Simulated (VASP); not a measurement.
# TiSe (Pm-3m) in VASP: a series of runs, part 2 of 2

VASP 6.6.1.

**5. Single point, PBEsol+U, collinear spin, random start**

Input file INCAR:

```
PREC = Accurate
ENCUT = 520
EDIFF = 1E-6
ISMEAR = 0
SIGMA = 0.05
LREAL = False
LASPH = True
NELM = 100
ALGO = Normal
ISIF = 2
LWAVE = False
LCHARG = False
ISPIN = 2
MAGMOM = 1.13 0
LORBIT = 11
LMAXMIX = 4
LDAU = True
LDAUTYPE = 2
LDAUL = 2 -1
LDAUU = 4 0
LDAUJ = 0 0
LDAUPRINT = 1
GGA = PS
NBANDS = 20
```

Input file KPOINTS:

```
regular mesh
0
Gamma
  6 6 6
```

Input file POSCAR:

```
TiSe
1.0
    3.4034008100      0.0000000000      0.0000000000
    0.0000000000      3.4034008100      0.0000000000
    0.0000000000      0.0000000000      3.4034008100
Ti Se
1 1
Direct
    0.0000000000      0.0000000000      0.0000000000
    0.5000000000      0.5000000000      0.5000000000
```

Potentials or basis: VASP PAW PBE potentials, release 64 (Ti_sv, Se).

Run with:

```sh
$ cat potpaw_PBE.64/Ti_sv/POTCAR potpaw_PBE.64/Se/POTCAR > POTCAR
$ mpirun -np 1 vasp_std > vasp.out
```

OUTCAR:

```text
PREC = Accurate
   ENCUT = 520
   EDIFF = 1E-6
   ISMEAR = 0
   LREAL = False
   LASPH = True
   NELM = 100
   ISIF = 2
   ISPIN = 2
   LORBIT = 11
   GGA = PS

 ion  position               nearest neighbor table
   1  0.000  0.000  0.000-
   2  0.500  0.500  0.500-

  LATTYP: Found a simple cubic cell.
 ALAT       =     3.4034008100

  Lattice vectors:

 A1 = (   3.4034008100,   0.0000000000,   0.0000000000)
 A2 = (   0.0000000000,   3.4034008100,   0.0000000000)
 A3 = (   0.0000000000,   0.0000000000,   3.4034008100)

Analysis of symmetry for initial positions (statically):
=====================================================================
 Subroutine PRICEL returns:
 Original cell was already a primitive cell.

 Routine SETGRP: Setting up the symmetry group for a
 simple cubic supercell.

 Subroutine GETGRP returns: Found 48 space group operations
 (whereof 48 operations were pure point group operations)
 out of a pool of 48 trial point group operations.

The static configuration has the point symmetry O_h .

Analysis of symmetry for dynamics (positions and initial velocities):
=====================================================================
 Subroutine PRICEL returns:
 Original cell was already a primitive cell.

 Routine SETGRP: Setting up the symmetry group for a
 simple cubic supercell.

 Subroutine GETGRP returns: Found 48 space group operations
 (whereof 48 operations were pure point group operations)
 out of a pool of 48 trial point group operations.

The dynamic configuration has the point symmetry O_h .

Analysis of structural, dynamic, and magnetic symmetry:
=====================================================================
 Subroutine PRICEL returns:
 Original cell was already a primitive cell.

 Routine SETGRP: Setting up the symmetry group for a
 simple cubic supercell.

 Subroutine GETGRP returns: Found 48 space group operations
 (whereof 48 operations were pure point group operations)
 out of a pool of 48 trial point group operations.

The overall configuration has the point symmetry O_h .

 Subroutine INISYM returns: Found 48 space group operations
 (whereof 48 operations are pure point group operations),
 and found     1 'primitive' translations

----------------------------------------------------------------------------------------

                                     Primitive cell

  volume of cell :      39.4221

  direct lattice vectors                    reciprocal lattice vectors
     3.403400810  0.000000000  0.000000000     0.293823753  0.000000000  0.000000000
     0.000000000  3.403400810  0.000000000     0.000000000  0.293823753  0.000000000
     0.000000000  0.000000000  3.403400810     0.000000000  0.000000000  0.293823753

  length of vectors
     3.403400810  3.403400810  3.403400810     0.293823753  0.293823753  0.293823753
[... 116 lines left out ...]
 NGX is ok and might be reduce to    28
   NGX = 13   NGY = 13   NGZ = 13

atom =   1  type =  1  l = 2

 onsite density matrix

spin component  1

  0.0771 -0.0000 -0.0000  0.0000 -0.0000
 -0.0000  0.0771 -0.0000 -0.0000  0.0000
 -0.0000 -0.0000  0.3460 -0.0000 -0.0000
  0.0000 -0.0000 -0.0000  0.0771 -0.0000
 -0.0000  0.0000 -0.0000 -0.0000  0.3460

spin component  2

  0.0770 -0.0000 -0.0000  0.0000 -0.0000
 -0.0000  0.0770 -0.0000 -0.0000  0.0000
 -0.0000 -0.0000  0.3038 -0.0000 -0.0000
  0.0000 -0.0000 -0.0000  0.0770 -0.0000
 -0.0000  0.0000 -0.0000 -0.0000  0.3038

 occupancies and eigenvectors

  o =  0.0770  v =  0.0000  0.0000  0.0000  0.0000  0.0000  1.0000  0.0000  0.0000  0.0000  0.0000      0.0000  0.0000  0.0000  0.0000  0.0000  0.0000  0.0000  0.0000  0.0000  0.0000
  o =  0.0770  v =  0.0000  0.0000  0.0000  0.0000  0.0000  0.0000  0.8019  0.0000 -0.5975  0.0000      0.0000  0.0000  0.0000  0.0000  0.0000  0.0000  0.0000  0.0000  0.0000  0.0000
  o =  0.0770  v =  0.0000  0.0000  0.0000  0.0000  0.0000  0.0000  0.5975  0.0000  0.8019 -0.0000      0.0000  0.0000  0.0000  0.0000  0.0000  0.0000  0.0000  0.0000  0.0000  0.0000
  o =  0.0771  v =  1.0000  0.0000  0.0000  0.0000  0.0000  0.0000  0.0000  0.0000  0.0000  0.0000      0.0000  0.0000  0.0000  0.0000  0.0000  0.0000  0.0000  0.0000  0.0000  0.0000
  o =  0.0771  v =  0.0000  0.6655 -0.0000  0.7464 -0.0000  0.0000  0.0000  0.0000  0.0000  0.0000      0.0000  0.0000  0.0000  0.0000  0.0000  0.0000  0.0000  0.0000  0.0000  0.0000
  o =  0.0771  v =  0.0000 -0.7464  0.0000  0.6655 -0.0000  0.0000  0.0000  0.0000  0.0000  0.0000      0.0000  0.0000  0.0000  0.0000  0.0000  0.0000  0.0000  0.0000  0.0000  0.0000
  o =  0.3038  v =  0.0000  0.0000  0.0000  0.0000  0.0000  0.0000  0.0000  0.2009 -0.0000 -0.9796      0.0000  0.0000  0.0000  0.0000  0.0000  0.0000  0.0000  0.0000  0.0000  0.0000
  o =  0.3038  v =  0.0000  0.0000  0.0000  0.0000  0.0000  0.0000  0.0000 -0.9796  0.0000 -0.2009      0.0000  0.0000  0.0000  0.0000  0.0000  0.0000  0.0000  0.0000  0.0000  0.0000
  o =  0.3460  v =  0.0000 -0.0000 -0.0628  0.0000  0.9980  0.0000  0.0000  0.0000  0.0000  0.0000      0.0000  0.0000  0.0000  0.0000  0.0000  0.0000  0.0000  0.0000  0.0000  0.0000
  o =  0.3460  v =  0.0000  0.0000  0.9980 -0.0000  0.0628  0.0000  0.0000  0.0000  0.0000  0.0000      0.0000  0.0000  0.0000  0.0000  0.0000  0.0000  0.0000  0.0000  0.0000  0.0000

 number of electron      18.0000010 magnetization       0.1101467

 Free energy of the ion-electron system (eV)
  ---------------------------------------------------
  ext. energy  EPLUGINS =         0.00000000
  ---------------------------------------------------
  free energy    TOTEN  =       -10.82289796 eV

  energy without entropy =      -10.82184063  energy(sigma->0) =      -10.82236929

 E-fermi :   7.3123     XC(G=0): -10.9022

 val. band max:        7.3084718883   @ k =   0.5000   0.3333   0.3333
 cond. band min:       7.3889411754   @ k =   0.5000   0.5000   0.3333
 fundamental gap:      0.0804692871
 Fermi energy:         7.3122613157

 spin component 1

 k-point     1 :       0.0000    0.0000    0.0000
  band No.  band energies     occupation
      1     -51.2607      1.00000
      2     -27.5321      1.00000
      3     -27.5321      1.00000
      4     -27.5321      1.00000
      5      -7.5535      1.00000
      6       5.5420      1.00000
[... 436 lines left out ...]
      6       2.0881      1.00000
[... 12 lines left out ...]
     19      25.6521      0.00000
     20      25.6521      0.00000
 Fermi energy:         7.3122613157

 spin component 2

 k-point     1 :       0.0000    0.0000    0.0000
  band No.  band energies     occupation
      1     -51.1768      1.00000
      2     -27.4486      1.00000
      3     -27.4486      1.00000
      4     -27.4486      1.00000
      5      -7.5460      1.00000
      6       5.5496      1.00000
[... 449 lines left out ...]
     19      25.6633      0.00000
     20      25.6633      0.00000

------------------------ aborting loop because EDIFF is reached ----------------------------------------

  FORCE on cell =-STRESS in cart. coord.  units (eV):
  Direction    XX          YY          ZZ          XY          YZ          ZX
  --------------------------------------------------------------------------------------
  -------------------------------------------------------------------------------------
  Total       -3.5112522     -3.5112522     -3.5112522      0.0000000      0.0000000     -0.0000000
  in kB     -142.7030703   -142.7030703   -142.7030703      0.0000000      0.0000000     -0.0000000
  external PRESSURE =    -142.7030703 kB  Pullay stress =       0.0000000 kB

 VOLUME and BASIS-vectors are now :
 -----------------------------------------------------------------------------
  energy-cutoff  :      520.00
  volume of cell :       39.42
      direct lattice vectors                 reciprocal lattice vectors
     3.403400810  0.000000000  0.000000000     0.293823753  0.000000000  0.000000000
     0.000000000  3.403400810  0.000000000     0.000000000  0.293823753  0.000000000
     0.000000000  0.000000000  3.403400810     0.000000000  0.000000000  0.293823753

 POSITION                                       TOTAL-FORCE (eV/Angst)
 -----------------------------------------------------------------------------------
      0.00000      0.00000      0.00000         0.000000      0.000000      0.000000
      1.70170      1.70170      1.70170         0.000000      0.000000      0.000000
 -----------------------------------------------------------------------------------
    total drift:                               -0.000000      0.000000     -0.000000

  FREE ENERGIE OF THE ION-ELECTRON SYSTEM (eV)
  ---------------------------------------------------
  free  energy   TOTEN  =       -10.8228979617 eV

  energy  without entropy=      -10.8218406277  energy(sigma->0) =      -10.82236929

 total charge

# of ion       s       p       d       tot
------------------------------------------
    1        2.134   6.048   1.745   9.928
    2        1.453   2.339   0.041   3.833
--------------------------------------------------
tot          3.587   8.387   1.786  13.760

 magnetization (x)

# of ion       s       p       d       tot
------------------------------------------
    1        0.000   0.002   0.084   0.087
    2       -0.000   0.002   0.001   0.003
--------------------------------------------------
tot         -0.000   0.005   0.085   0.090
```

stdout:

```text
POSCAR found type information on POSCAR TiSe
 POSCAR found :  2 types and       2 ions
 scaLAPACK will be used
 -----------------------------------------------------------------------------
|                                                                             |
|                                                                             |
|     You enforced a specific xc type in the INCAR file but a different       |
|     I HOPE YOU KNOW WHAT YOU ARE DOING!                                     |
|                                                                             |
 -----------------------------------------------------------------------------

 LDA part: xc-table for (Slater+PW92), standard interpolation
 POSCAR, INCAR and KPOINTS ok, starting setup
 FFT: planning ... GRIDC
 FFT: planning ... GRID_SOFT
 FFT: planning ... GRID
 WAVECAR not read
 entering main loop
```

Run time: 19 s. Hardware: 1 thread of Intel Xeon Platinum 8488C (Sapphire Rapids), shared host; peak memory 0.17 GiB.

What came out:

```
Free energy                                           : -10.8229 eV
Pressure                                              : -14.3 GPa
Band gap on the k mesh                                : none (metal or under the smearing width)
Net moment                                            : 0.11 μB per cell
Site moments                                          : Ti +0.09; Se +0.00 μB
Valence electrons inside the program's atomic spheres : Ti 9.93; Se 3.83
```

Eigenvalues of the final occupation matrices:
| site | spin | trace | eigenvalues |
| --- | --- | --- | --- |
| site 1 d | 1 | 0.92 | 0.08 0.08 0.08 0.35 0.35 |
| site 1 d | 2 | 0.84 | 0.08 0.08 0.08 0.30 0.30 |

Caveat: the PAW data sets were made with another functional, which shifts forces and pressure a little.

**6. Overview**

```csv
level,spin,U,k mesh,supercell matrix,gap on the mesh (eV),pressure (GPa),moment (μB)
PBE+U,"collinear, random start",Ti d U = 3 eV,6 × 6 × 6,-,none,-11.3,0.11
PBEsol+U,"collinear, ferromagnetic start",Ti d U = 4 eV,6 × 6 × 6,-,none,-14.2,0.11
PBEsol+U,"collinear, ferrimagnetic start",Ti d U = 4 eV,5 × 5 × 5,"[0, 1, 1, 1, 0, 1, 1, 1, 0]",1.57,-6.2,0.00
PBEsol+U,"collinear, random start",Ti d U = 4 eV,6 × 6 × 6,-,none,-14.3,0.11
```

Alike in all rows: task single point; potentials or basis VASP PAW PBE potentials, release 64 (Ti_sv, Se); cell as given; cutoff (eV) 520; smearing gaussian 0.05 eV.

On the cell as given the gap runs from zero (PBE+U) to 1.57 eV (PBEsol+U); the meshes differ, which moves gaps too. The pressure there spans -14.3 GPa (PBEsol+U) to -6.2 GPa (PBEsol+U); a positive pressure means that this level wants a larger cell, a negative one a smaller.

Caveats: the PAW data sets were made with another functional, which shifts forces and pressure a little (some runs); an odd mesh through Γ misses points on the zone boundary, where band edges often lie (some runs).

Total energies depend on the potentials used, so only differences within one code and one set of settings carry meaning.
